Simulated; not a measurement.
## WO2 under strain: Electric field gradients

The cell is a refined structure from the COD, relaxed with PBE at fixed cell and then changed (z stretched by 1 %, ions relaxed).

```xyz
12
Lattice="5.5769 0.0000 0.0000 0.0000 4.8986 0.0000 -2.8900 0.0000 4.9204" Properties=species:S:1:pos:R:3 pbc="T T T"
W     1.2446    4.8674    0.0676
W     2.8872    2.4181    2.3926
W     1.4422    0.0312    4.8527
W    -0.2004    2.4805    2.5278
O    -0.0457    1.0809    1.1509
O     4.1776    3.5302    1.3093
O     2.7326    3.8177    3.7695
O    -1.4908    1.3684    3.6110
O     1.3200    3.4283    1.4663
O     2.8119    0.9790    0.9939
O     1.3669    1.4703    3.4541
O    -0.1251    3.9196    3.9265
```

Sites (sets of like atoms) are named by element and the number of their first atom in this list.

Computed with an electronic-structure code: DFT, PBE, plane waves and PAW, scalar-relativistic, collinear spin, 420 eV cutoff, Γ-centred 8×8×8 k-points, Fermi–Dirac smearing 0.05 eV. Start moments as typed (μB): 2 on each W, none on the rest.

Conventions: |V_zz| ≥ |V_yy| ≥ |V_xx|, η = (V_xx − V_yy)/V_zz, C_Q = eQV_zz/h. Directions are in the Cartesian axes of the cell vectors above, for the atom listed; none is given where the gradient is under 0.02 or η is above 0.95.

```json
{"site": "W", "first atom": "1", "first shell": "6 O at 1.97–2.08 Å", "V_zz (10²¹ V/m²)": "-8.43", "η": "0.51", "direction of V_zz (x, y, z)": "0.99 0.09 0.07"}
{"site": "O5", "first atom": "5", "first shell": "3 W at 1.97–2.02 Å; also 1 W at 3.21 Å", "V_zz (10²¹ V/m²)": "3.49", "η": "0.56", "direction of V_zz (x, y, z)": "-0.05 0.69 0.72"}
{"site": "O9", "first atom": "9", "first shell": "3 W at 2.01–2.08 Å; also 1 W at 3.34 Å", "V_zz (10²¹ V/m²)": "-2.93", "η": "0.78", "direction of V_zz (x, y, z)": "0.06 0.70 0.71"}
```

The run finds no gap above 0.1 eV (a metal, or nearly one), so the gradients can move by 10 % or more with the k-mesh. Without spin–orbit coupling the gradients at and beside W can be off by some per cent, at some sites by more. The start moments die out, and the run ends without spin.

The relaxation (3 steps) took 2.1 min of wall time (8.2 min of CPU time) and 2.6 GiB at its peak, on 4 threads of Arm Neoverse V2 (aarch64; 8 cores open to the job, memory cap 8.0 GiB, no GPU), a shared host with a load of 0.4 a core.
